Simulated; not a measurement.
# Gd2SO2: what a change of hamiltonian.hubbard does

All numbers are calculated (PBE, collinear spin, no spin-orbit coupling; PAW set soft_2, 420 eV, k-mesh 9×9×4), not measured. These are the settings of the reference run.

Cell:

```xyz
5
Lattice="3.8682 0.0000 0.0000 -1.9341 3.3500 0.0000 0.0000 0.0000 6.6910" Properties=species:S:1:pos:R:3 pbc="T T T"
Gd    0.0000    2.2333    1.8820
Gd    1.9341    1.1167    4.8090
O     0.0000    2.2333    4.2106
O     1.9341    1.1167    2.4804
S     0.0000    0.0000    0.0000
```

The reference run of this cell is solved again as a single point with these keys changed:

| key | reference run | changed run |
| --- | --- | --- |
| hamiltonian.hubbard | not typed | {sites: [{species: Gd, l: f, u_eff: 2.0}], double_counting: fll} |

Question: How far do the results move?

Answer: 

| quantity | reference run | changed run |
| --- | --- | --- |
| pressure (GPa) | 0.0 | 0.3 |
| largest force (eV/Å) | 0.00 | 0.02 |
| gap on the mesh (eV) | 2.01 | 2.55 |
| moment of the cell (μB) | 14.00 | 14.00 |

The Hamiltonian isn't the same, so energies aren't compared. It took 14 iterations.

Caveats: the reference run: Gd without a U keeps its half-filled shell, but its 4f levels lie too near the Fermi level; the reference run: open f or d shells may hold a state above the lowest; a single point, atoms not relaxed again; a change of U can also leave the f or d shell in another state; semilocal functionals make gaps too small and can close them.

Timing: of two timed runs behind this (inputs of 5 atoms), the shorter took 8 s of wall time and the longer 43 s, on 8 threads of Intel Xeon Platinum 8259CL (Skylake/Cascade Lake). For example: PBE cell relaxation, 43 s. Launch command: `dft run input.yaml --threads 8 --pin off --max-ram 14336MiB --backend cpu --events-out ev --progress --plain --runs-dir out`. The hosts were shared, so the times are rough. The program was a development build.
